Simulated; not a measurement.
**TaF5 (P-4)**

Level of theory: DFT PBE, scalar-relativistic, plane waves, PAW.

Cutoff 420 eV; k points 4×4×6 on the computed 6-atom cell (Γ-centred); Gaussian smearing, width 0.02 eV; no spin polarisation.

The structure is relaxed at this level of theory with its symmetry kept, and needn't be the ground state of this composition.

```cif
data_structure
_symmetry_space_group_name_H-M 'P-4'
_symmetry_Int_Tables_number 81
_cell_length_a 5.8177
_cell_length_b 5.8177
_cell_length_c 4.1222
_cell_angle_alpha 90.000
_cell_angle_beta 90.000
_cell_angle_gamma 90.000
_cell_volume 139.52
loop_
_atom_site_label
_atom_site_type_symbol
_atom_site_symmetry_multiplicity
_atom_site_Wyckoff_symbol
_atom_site_fract_x
_atom_site_fract_y
_atom_site_fract_z
_atom_site_occupancy
Ta1 Ta 1 a 0.00000 0.00000 0.00000 1
F1 F 4 h 0.83944 0.27239 0.91262 1
F2 F 1 b 0.00000 0.00000 0.50000 1
```

(1) Formation energy from the elements' standard states (uncorrected)?

(2) Kohn–Sham band gap?

(3) Orbital (Löwdin) character of the top 1 eV of the valence band?

(4) Orbital (Löwdin) character of the lowest 1 eV of the conduction band?

(5) Electronic dielectric constant xx, yy, zz (independent particles)?

(6) Bader charge by site (e)?

Spin-orbit coupling is left out, which matters for the bands of heavy elements. The cell holds layers, chains or molecules and no dispersion correction was added, so their binding is poorly described.

## Answers

(1) -3.169 eV/atom.

(2) 5.85 eV.

(3) F 2p 98 %.

(4) Ta 5d 71 %, F 2p 24 %, unprojected 4 %.

(5) 2.2, 2.2, 1.9.

(6) Ta (1 in the cell) 3.15, F (4 in the cell) -0.61, F (1 in the cell) -0.70.

The cell was found from a structure generator's guess, not taken from experiment. Kohn–Sham gaps at this level usually fall short of measured ones. Löwdin shares on free-atom orbitals overweight diffuse shells in the empty bands.

Cost: 3 of the runs behind this (inputs of 6 atoms) took 6.8 to 47 s of wall time each, on 4 threads of Intel Xeon Platinum 8259CL (Skylake/Cascade Lake). Among them: PBE cell relaxation, 6.8 s; PBE single point, 44 s. Launch command: `dft run input.yaml --threads 4 --pin off --max-ram 8192MiB --backend cpu --events-out ev --progress --plain --runs-dir out`. This isn't a like-for-like benchmark. The hosts were shared, so the times are rough. The program was a development build.
